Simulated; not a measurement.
Molecular dynamics on a 1×1×1 supercell (3 atoms) of MoSe2 (3R-MoS2 type), relaxed with r2SCAN+rVV10. Forces come from PBE in a plane-wave code: constant energy and volume (NVE), velocities drawn at 2200 K, steps of 3 fs. Computed, non-magnetic; the trajectory is short and the cell small, so nothing here is a converged average. The structure comes from a prototype and may be hypothetical.

```yaml
crystal:
  lattice:
    - [1.6541560066, 0.9550274157, 6.5331238605]
    - [-1.6541560066, 0.9550274157, 6.5331238605]
    - [0.0, -1.9100548314, 6.5331238605]
  atoms:
    - { symbol: Mo, position: [-2.18107e-05, -2.18107e-05, -2.18107e-05] }
    - { symbol: Se, position: [0.4178292491, 0.4178292491, 0.4178292491] }
    - { symbol: Se, position: [0.2488592284, 0.2488592284, 0.2488592284] }
kpoints:
  mp_grid: { grid: [4, 4, 4] }
hamiltonian:
  xc: pbe
scf:
  occupations: { method: fermi_dirac, width: 0.19 }
md:
  ensemble: nve
  temperature: 2200
  timestep: 3.0
  n_steps: 30
  initial_velocities: maxwell_boltzmann
  seed: 8551
```

Command: `dft run input.yaml --threads 4 --pin off --max-ram 3686MiB --backend cpu --events-out ev --progress --plain --runs-dir out`. Wall time 29 s on 4 threads of Arm Neoverse V1 (shared host), load about 0.5 per core; peak host memory 0.39 GiB.

| step | t (fs) | T (K) | free energy F from step 0 (meV/atom) | kinetic energy (meV/atom) | largest force (eV/Å) |
| --- | --- | --- | --- | --- | --- |
| 0 | 0 | 2200 | 0.0 | 189.6 | 0.17 |
| 1 | 3 | 2147 | 4.6 | 185.0 | 0.68 |
| 2 | 6 | 1994 | 17.8 | 171.9 | 1.36 |
| 3 | 9 | 1755 | 38.5 | 151.3 | 2.00 |
| 4 | 12 | 1455 | 64.6 | 125.4 | 2.60 |
| 5 | 15 | 1125 | 93.2 | 96.9 | 3.12 |
| 6 | 18 | 802 | 121.3 | 69.1 | 3.56 |
| 7 | 21 | 520 | 145.7 | 44.9 | 3.88 |
| 8 | 24 | 311 | 163.8 | 26.8 | 4.08 |
| 9 | 27 | 194 | 174.0 | 16.7 | 4.16 |
| 10 | 30 | 177 | 175.4 | 15.3 | 4.11 |
| 11 | 33 | 256 | 168.5 | 22.0 | 3.96 |
| 12 | 36 | 414 | 154.8 | 35.7 | 3.69 |
| 13 | 39 | 629 | 136.1 | 54.2 | 3.35 |
| 14 | 42 | 873 | 114.9 | 75.2 | 2.95 |
| 15 | 45 | 1118 | 93.6 | 96.4 | 2.50 |
| 16 | 48 | 1341 | 74.4 | 115.5 | 2.05 |
| 17 | 51 | 1521 | 58.8 | 131.1 | 1.62 |
| 18 | 54 | 1646 | 47.9 | 141.9 | 1.52 |
| 19 | 57 | 1710 | 42.4 | 147.4 | 1.46 |
| 20 | 60 | 1712 | 42.3 | 147.6 | 1.42 |
| 21 | 63 | 1657 | 47.1 | 142.8 | 1.40 |
| 22 | 66 | 1554 | 56.1 | 133.9 | 1.66 |
| 23 | 69 | 1412 | 68.3 | 121.7 | 1.97 |
| 24 | 72 | 1245 | 82.8 | 107.3 | 2.27 |
| 25 | 75 | 1065 | 98.4 | 91.8 | 2.53 |
| 26 | 78 | 885 | 114.0 | 76.2 | 2.77 |
| 27 | 81 | 715 | 128.7 | 61.6 | 2.97 |
| 28 | 84 | 566 | 141.6 | 48.7 | 3.15 |
| 29 | 87 | 447 | 151.8 | 38.5 | 3.31 |
| 30 | 90 | 369 | 158.7 | 31.8 | 3.43 |

The temperature starts at 2200 K, is lowest at step 10 (177 K, 30 fs) and ends at 369 K. The atoms start on their lattice sites with kinetic energy alone, so much of it first passes into potential energy. The conserved energy stays within 1.10 meV an atom. By the last step the atoms have moved 0.13 Å in the root mean square, the drift of the whole cell taken out, 0.16 Å at most.

Positions (Å) and forces (eV/Å) at step 30:
```
Mo   0.119   0.093  -0.019    -2.638  -2.149   0.464
Se  -0.097  -0.079   8.256     1.339   1.151  -0.425
Se  -0.048  -0.034   4.833     1.299   0.997  -0.039
```
